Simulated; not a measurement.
## Polymorphs of LiBi3

Theory: DFT PBE, scalar-relativistic, plane waves, PAW. Settings: cutoff 420 eV, Γ-centred meshes spaced at most about 0.3 Å⁻¹, and about 0.25 Å⁻¹ or finer for metals (2π included), Gaussian smearing. No spin polarisation.

Energies over the elements count from the elements' standard structures at the same level, with no fitted energy shifts.

These are static total energies at zero pressure. Only the structures computed here compete, so a lower one can exist. Spin–orbit coupling, which can matter for Bi, is left out.

Invented guesses were relaxed alike, and ends that match in structure were merged. ΔE counts from the first row. Coordination counts all near atoms (those within 1.25 times the shortest distance at each site; a slash parts the counts of unlike sites). The ends were matched against large subsets of the Crystallography Open Database and the Materials Project, so a missing match doesn't prove that a structure is unreported.

```
#                                             reached from               type and space group  atoms  Å³/atom   coordination  ΔE (meV/atom)  gap on mesh (eV)  in databases
1                            Ni3Sn (D0_19) type (P6_3/mmc)  Ni3Sn (D0_19), P6_3/mmc (No. 194)      8     29.0   Li 12, Bi 12              0              0.00      no match
2  4-, 6-connected net of one element, guests in its cages                   P4/mmm (No. 123)      4     32.2  Li 10, Bi 6/8             75              0.00      no match
3                                        ReO3 type (Pm-3m)              ReO3, Pm-3m (No. 221)      4     35.3     Li 6, Bi 2            400              0.00      no match
```

The lowest: Space group P6_3/mmc (No. 194), hexagonal, a = 6.954 Å, c = 5.545 Å. Li has 12 Bi at 3.38–3.48 Å; around Bi lie 8 Bi at 3.34–3.61 Å and 4 Li at 3.38–3.48 Å. Its energy over the elements is −0.11 eV/atom. It lies below the elements, which doesn't yet make it stable against other compounds or structures. An observed structure of this formula, if there is one, may be missing.

```cif
data_structure
_symmetry_space_group_name_H-M 'P6_3/mmc'
_symmetry_Int_Tables_number 194
_cell_length_a 6.9542
_cell_length_b 6.9542
_cell_length_c 5.5446
_cell_angle_alpha 90.000
_cell_angle_beta 90.000
_cell_angle_gamma 120.000
_cell_volume 232.22
loop_
_atom_site_label
_atom_site_type_symbol
_atom_site_symmetry_multiplicity
_atom_site_Wyckoff_symbol
_atom_site_fract_x
_atom_site_fract_y
_atom_site_fract_z
_atom_site_occupancy
Li1 Li 2 c 0.33333 0.66667 0.25000 1
Bi1 Bi 6 h 0.82692 0.65385 0.25000 1
```

The second: Space group P4/mmm (No. 123), tetragonal, a = 6.306 Å, c = 3.238 Å. Li is surrounded by 2 Li at 3.24 Å and 8 Bi at 3.54 Å; around Bi on a site of symmetry 4/mmm lie 6 Bi at 3.15–3.24 Å; Bi on a site of symmetry mmm has 4 Bi at 3.15–3.24 Å and 4 Li at 3.54 Å. Counting all near atoms, the first has Li 12, Bi 12 and the second has Li 10, Bi 6/8. Cells relaxed within their symmetry can be saddle points.

```cif
data_structure
_symmetry_space_group_name_H-M 'P4/mmm'
_symmetry_Int_Tables_number 123
_cell_length_a 6.3065
_cell_length_b 6.3065
_cell_length_c 3.2379
_cell_angle_alpha 90.000
_cell_angle_beta 90.000
_cell_angle_gamma 90.000
_cell_volume 128.78
loop_
_atom_site_label
_atom_site_type_symbol
_atom_site_symmetry_multiplicity
_atom_site_Wyckoff_symbol
_atom_site_fract_x
_atom_site_fract_y
_atom_site_fract_z
_atom_site_occupancy
Li1 Li 1 d 0.50000 0.50000 0.50000 1
Bi1 Bi 1 a 0.00000 0.00000 0.00000 1
Bi2 Bi 2 f 0.00000 0.50000 0.00000 1
```

Some types were kept out of the candidates beforehand, so the set may lack a known form.
